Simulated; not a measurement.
The calculation used an electronic-structure code, DFT PBE, scalar-relativistic, plane waves, PAW. All cells share a 420 eV cutoff and Γ-centred k meshes spaced at most about 0.3 Å⁻¹ (about 0.25 or finer for metals, 2π included). No spin polarisation.

Each guess is relaxed in cell and atoms at zero pressure, on a coarse mesh first where it starts far from rest and then on a converged one. The steps can't lower the symmetry of the start, but it can rise. Energies are static (0 K, no zero-point motion).

Two unrelaxed guesses for CdTe5:

A.

```
CELL_PARAMETERS angstrom
5.94960 0.00000 0.00000
-2.97480 5.15250 0.00000
0.00000 0.00000 5.64302
ATOMIC_POSITIONS crystal
Cd 0.00000 0.00000 0.00000
Te 0.33333 0.66667 0.00000
Te 0.00000 0.66664 0.50000
Te 0.66664 0.00000 0.50000
Te 0.33336 0.33336 0.50000
Te 0.66667 0.33333 0.00000
```

B.

```
CELL_PARAMETERS angstrom
6.70394 0.00000 0.00000
-3.35197 5.80578 0.00000
0.00000 0.00000 5.51743
ATOMIC_POSITIONS crystal
Cd 0.00000 0.00000 0.00000
Te 0.00000 0.50000 0.50000
Te 0.50000 0.50000 0.50000
Te 0.33333 0.66667 0.00000
Te 0.50000 0.00000 0.50000
Te 0.66667 0.33333 0.00000
```

Task: Where do they end, and which end is lower?

Result: A ends lower, by 208 meV/atom. A: P-62m at 28.8 Å³/atom → P-62m at 31.1 Å³/atom; B: P6/mmm at 35.8 Å³/atom → P6/mmm (CaCu5 type) at 34.5 Å³/atom. Counting Te atoms around Cd (those within 1.25 times the shortest such distance or 1.15 times the sum of covalent radii, 1.27 where that leaves under three; the shortest distance is added where it exceeds 1.18 times the sum of covalent radii), the end of A has Cd 6 and the end of B has Cd 18 from 4.0 Å. End of A. Conventional cell: a = 7.163 Å, c = 4.199 Å. Cd has 6 Te at 3.14 Å; around Te on a site of symmetry -6 lie 6 Te at 3.20 Å; around Te on a site of symmetry m2m lie 2 Cd at 3.14 Å and 4 Te at 3.20 Å. End of B. Conventional cell: a = 6.975 Å, c = 4.911 Å. Cd has 18 Te at 4.03–4.27 Å (long against covalent radii, as for large ions); Te on a site of symmetry mmm has 4 Te at 3.18 Å, 4 Te at 3.49 Å and 4 Cd at 4.27 Å; Te on a site of symmetry -6m2 has 6 Te at 3.18 Å, 3 Te at 4.03 Å and 3 Cd at 4.03 Å.

Ends held by symmetry can be saddle points. Neither end is the lowest form computed: that has space group R32 (No. 155) and lies 50 meV/atom below the better end. Even the lowest of the cells shown lies +0.12 eV/atom against the elements. Spin–orbit coupling, which can matter for Te, is left out. Some structure types and database cells were kept out of the candidates from the start, so a known form may be missing.
